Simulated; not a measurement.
Rb2ICl as one 4-atom ordering (R-3m) on the rocksalt lattice at its r2SCAN geometry, run in a PAW code at 3 levels of theory. Values at 0 K without nuclear motion; no magnetic order is allowed, and the phase may be a hypothetical one.

The PBE+SOC input:
```yaml
crystal:
  lattice:
    - [2.4644112351, 1.42282849, 8.1351260445]
    - [-2.4644112351, 1.42282849, 8.1351260445]
    - [0.0, -2.84565698, 8.1351260445]
  atoms:
    - { symbol: Cl, position: [1.0, 0.0, 0.0] }
    - { symbol: I, position: [0.5, 0.5, 0.5] }
    - { symbol: Rb, position: [0.2596673565, 0.2596673565, 0.2596673565] }
    - { symbol: Rb, position: [0.7403326435, 0.7403326435, 0.7403326435] }
kpoints:
  mp_grid: { grid: [6, 6, 6] }
  band_path:
    path:
      - [0.0, 0.0, 0.0]
      - [0.5, 0.5, 0.5]
      - [0.8129401382, 0.1870598618, 0.5]
      - [0.5, -0.1870598618, 0.1870598618]
      - [0.5, 0.0, 0.0]
      - [0.3435299309, -0.3435299309, 0.0]
      - [0.6564700691, 0.0, 0.3435299309]
      - [0.5, 0.0, 0.5]
    npoints: 1
hamiltonian:
  xc: pbe
scf:
  occupations: { method: fixed }
  n_extra_bands: 10
magnetization:
  noncollinear: true
  spin_orbit: true
output:
  forces: true
  stress: true
  eigenvalues: true
```

Main results, then, where recorded, the levels near the gap in eV from the Fermi energy (columns number the bands from 0), one row a point of the path (Γ, T, H₂, H₀, L, S₀, S₂, F):
```
Crystal: 4 atoms, lattice volume = 171.152 Å³
Symmetry: 12 space group operations + 12 with time reversal
Magnetic group: BNS 166.98 (UNI 1328)
```
```
Basis set: ecut = 420 eV, 3363 PW (Γ), FFT grids on a1−a3, a2−a3, a3
Bands: 52, of which v1, the nominal top of the filled ones, is band 42 counted from 1 (41 counted from 0)
k-points: 32 of 216
Free energy (F): -15138.057267 eV
Fermi energy:    2.432846 eV
--- Forces (eV/Å), atoms counted from 1 ---
  atom   1  Cl      0.00000      0.00000      0.00000
  atom   2  I       0.00000      0.00000      0.00000
  atom   3  Rb      0.00000      0.00000    -0.01726
  atom   4  Rb      0.00000      0.00000      0.01726
--- Stress (GPa, compression-positive) ---
        0.481146       0.000000       0.000000
        0.000000       0.481146       0.000000
        0.000000       0.000000       0.504527
  P = ⅓ Tr σ = 0.4889 GPa (4.889 kbar)
```
```tsv
band_32	band_33	band_34	band_35	band_36	band_37	band_38	band_39	band_40	band_41	band_42	band_43	band_44	band_45	band_46	band_47
-1.677	-1.677	-1.607	-1.607	-1.117	-1.117	-0.307	-0.307	0.000	0.000	3.479	3.479	5.565	5.565	6.230	6.230
-1.652	-1.652	-1.596	-1.596	-1.355	-1.355	-0.427	-0.427	-0.025	-0.025	4.643	4.643	4.795	4.795	5.539	5.539
-1.780	-1.780	-1.597	-1.597	-1.433	-1.433	-0.672	-0.672	-0.557	-0.557	5.526	5.526	5.840	5.840	6.223	6.223
-1.780	-1.780	-1.597	-1.597	-1.433	-1.433	-0.672	-0.672	-0.557	-0.557	5.526	5.526	5.840	5.840	6.223	6.223
-1.661	-1.661	-1.587	-1.587	-1.511	-1.511	-0.742	-0.742	-0.333	-0.333	5.297	5.297	5.482	5.482	5.771	5.771
-1.782	-1.782	-1.594	-1.594	-1.434	-1.434	-0.670	-0.670	-0.564	-0.564	5.543	5.543	5.961	5.961	6.177	6.177
-1.782	-1.782	-1.594	-1.594	-1.434	-1.434	-0.670	-0.670	-0.564	-0.564	5.543	5.543	5.961	5.961	6.177	6.177
-1.670	-1.670	-1.612	-1.612	-1.384	-1.384	-0.689	-0.689	-0.318	-0.318	4.625	4.625	5.684	5.684	5.963	5.963
```

PBE+SOC gives a direct gap of 3.48 eV at Γ.

r2SCAN. Against the first input these blocks differ (the band path and keys that only write files left aside):
```yaml
hamiltonian:
  xc: r2scan
scf:
  occupations: { method: fixed }
  n_extra_bands: 5
```
(magnetization left out)

```
Basis set: ecut = 500 eV, 4295 PW (Γ), FFT grids on a1−a3, a2−a3, a3
Bands: 26, of which v1, the nominal top of the filled ones, is band 21 counted from 1 (20 counted from 0)
k-points: 32 of 216
Free energy (F): -15175.378068 eV
Fermi energy:    1.786652 eV
--- Forces (eV/Å), atoms counted from 1 ---
  atom   1  Cl      0.00000      0.00000      0.00000
  atom   2  I       0.00000      0.00000      0.00000
  atom   3  Rb      0.00000      0.00000      0.00158
  atom   4  Rb      0.00000      0.00000    -0.00158
--- Stress (GPa, compression-positive) ---
        0.029578       0.000000       0.000000
        0.000000       0.029578       0.000000
        0.000000       0.000000       0.011929
  P = ⅓ Tr σ = 0.0237 GPa (0.237 kbar)
```
```tsv
band_16	band_17	band_18	band_19	band_20	band_21	band_22	band_23
-1.414	-1.414	-0.478	0.000	0.000	4.342	6.357	7.080
-1.402	-1.402	-0.758	-0.023	-0.023	5.460	5.707	6.291
-1.539	-1.371	-0.660	-0.571	-0.488	6.243	6.604	7.011
-1.539	-1.371	-0.660	-0.571	-0.488	6.243	6.604	7.011
-1.415	-1.377	-0.892	-0.515	-0.208	6.040	6.206	6.624
-1.544	-1.369	-0.637	-0.599	-0.489	6.263	6.741	6.931
-1.544	-1.369	-0.637	-0.599	-0.489	6.263	6.741	6.931
-1.418	-1.394	-0.789	-0.476	-0.204	5.330	6.425	7.004
```

r2SCAN gives a direct gap of 4.34 eV at Γ. The mean stress is close to zero (0.02 GPa).

PBE0. Against the first input these blocks differ (the band path and keys that only write files left aside):
```yaml
kpoints:
  mp_grid: { grid: [4, 4, 4] }
hamiltonian:
  xc: pbe0
scf:
  occupations: { method: fixed }
  n_extra_bands: 5
```
(magnetization left out)

```
Basis set: ecut = 420 eV, 3363 PW (Γ), FFT grids on a1−a3, a2−a3, a3
Bands: 26, of which v1, the nominal top of the filled ones, is band 21 counted from 1 (20 counted from 0)
k-points: 13 of 64
hybrid outer 1: dexx = +6.358e-3 eV, tail = 7.67e-6 eV
hybrid outer 2: dexx = +1.258e-7 eV, tail = 3.06e-9 eV, Δε = 2.41e-3 eV, ΔF = 8.81e-4 eV/Å
Free energy (F): -15143.592629 eV
Fermi energy:    1.030513 eV
--- Forces (eV/Å), atoms counted from 1 ---
  atom   1  Cl      0.00000      0.00000      0.00000
  atom   2  I       0.00000      0.00000      0.00000
  atom   3  Rb      0.00000      0.00000    -0.02053
  atom   4  Rb      0.00000      0.00000      0.02053
--- Stress (GPa, compression-positive) ---
        0.241589       0.000000       0.000000
        0.000000       0.241589       0.000000
        0.000000       0.000000       0.253924
  P = ⅓ Tr σ = 0.2457 GPa (2.457 kbar)
```
```tsv
band_16	band_17	band_18	band_19	band_20	band_21	band_22	band_23
-1.637	-1.637	-0.521	0.000	0.000	5.503	7.585	8.391
-1.625	-1.625	-0.797	-0.024	-0.024	6.707	6.837	7.602
-1.769	-1.599	-0.717	-0.618	-0.512	7.591	7.904	8.350
-1.769	-1.599	-0.717	-0.618	-0.512	7.591	7.904	8.350
-1.639	-1.606	-0.966	-0.541	-0.226	7.321	7.571	7.868
-1.775	-1.597	-0.692	-0.648	-0.513	7.609	8.030	8.296
-1.775	-1.597	-0.692	-0.648	-0.513	7.609	8.030	8.296
-1.643	-1.621	-0.866	-0.503	-0.221	6.641	7.710	8.105
```

With PBE0 the gap is 5.50 eV and direct, at Γ. The mean stress, +0.2 GPa, is small, and the program warns that its thresholds are loose for a hybrid's stress.

The hybrids run on coarser meshes, which limits their stresses and small splittings of levels.

Totals of different functionals, or with and without spin-orbit coupling, can't be compared.

Only the levels marked +SOC include spin-orbit coupling.

Run times: 6 timed runs behind this (inputs of 4 atoms) took 28 s to 7.4 min of wall time each (median 70 s), on 2 threads (processor not recorded). Among them: PBE band structure, 28 s; r2SCAN single point, 40 s; PBE relaxation, 60 s; r2SCAN relaxation, 1.8 min; PBE0 single point, 7.4 min. This isn't a like-for-like benchmark. The program was a development build.
